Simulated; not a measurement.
# ThP (zincblende structure)

Computed with an electronic-structure code (plane waves, PAW, 420 eV cutoff): PBE with spin–orbit coupling, two-component spinors, 10×10×10 k-mesh, Gaussian smearing of 0.05 eV; PAW files: the program's generated set soft_2.

```
Th P
1.0
     0.00000    3.21893    3.21893
     3.21893    0.00000    3.21893
     3.21893    3.21893    0.00000
Th P
1 1
Direct
  0.00000 0.00000 0.00000
  0.25000 0.25000 0.25000
```

The start was a prototype's sites filled with these elements. The Crystallography Open Database lists the compound in space group Fm-3m (rock salt), so this is a trial structure.

The pressure at this geometry is -0.2 GPa.

Which orbitals carry the states at the Fermi level, and how many states are there?

Within 0.1 eV of it: Th 6d 62 %, Th 5f 22 % (shares among the projected shells). The density of states at the Fermi level is about 2.1 states/eV per cell, averaged over 0.3 eV.

Density of states (tetrahedra, averaged over 0.5 eV; states/eV per cell of 2 atoms; energy in eV from the Fermi level; projections on Löwdin-orthogonalised atomic orbitals, summed over sites):

| E | total | Th 6d | P 3p | Th 5f j=5/2 | Th 5f j=7/2 | Th 7s |
| --- | --- | --- | --- | --- | --- | --- |
| -4.10 | 0.8 | 0.2 | 0.4 | 0.0 | 0.0 | 0.1 |
| -3.60 | 2.9 | 0.7 | 1.6 | 0.1 | 0.1 | 0.4 |
| -3.10 | 3.3 | 1.1 | 1.9 | 0.1 | 0.1 | 0.1 |
| -2.60 | 3.3 | 1.0 | 2.0 | 0.1 | 0.1 | 0.0 |
| -2.10 | 1.6 | 0.3 | 1.0 | 0.1 | 0.1 | 0.0 |
| -1.60 | 0.1 | 0.0 | 0.1 | 0.0 | 0.0 | 0.0 |
| -1.10 | 0.0 | 0.0 | 0.0 | 0.0 | 0.0 | 0.0 |
| -0.60 | 0.2 | 0.2 | 0.0 | 0.0 | 0.0 | 0.0 |
| -0.10 | 2.3 | 1.5 | 0.1 | 0.2 | 0.2 | 0.1 |
| 0.40 | 1.9 | 0.8 | 0.1 | 0.5 | 0.3 | 0.1 |
| 0.90 | 7.1 | 1.9 | 0.2 | 3.6 | 1.0 | 0.1 |

The calculation's cell holds 17 valence electrons, an odd number. Without magnetic order each Kramers pair of bands takes two, so one stays part-filled and the crystal must be a metal. (Only strong correlation, outside this picture, could make a Mott insulator of it.) A formal count (Th⁴⁺, P³⁻) leaves 1 electron a formula unit beyond the anions' closed shells. It goes into the bands above the anion p states, which fits the metal found.

Wall times with 2 atoms in the input: PBE single point with spin-orbit coupling, 19 s; PBE single point, 20 s. They ran on 2 threads of Arm Neoverse V1. Launch command: `dft run input.yaml --threads 2 --pin off --max-ram 3072MiB --backend cpu --events-out ev --progress --plain --runs-dir out`. Each time covers all that its run computed. The hosts were shared, and the program was a development build.
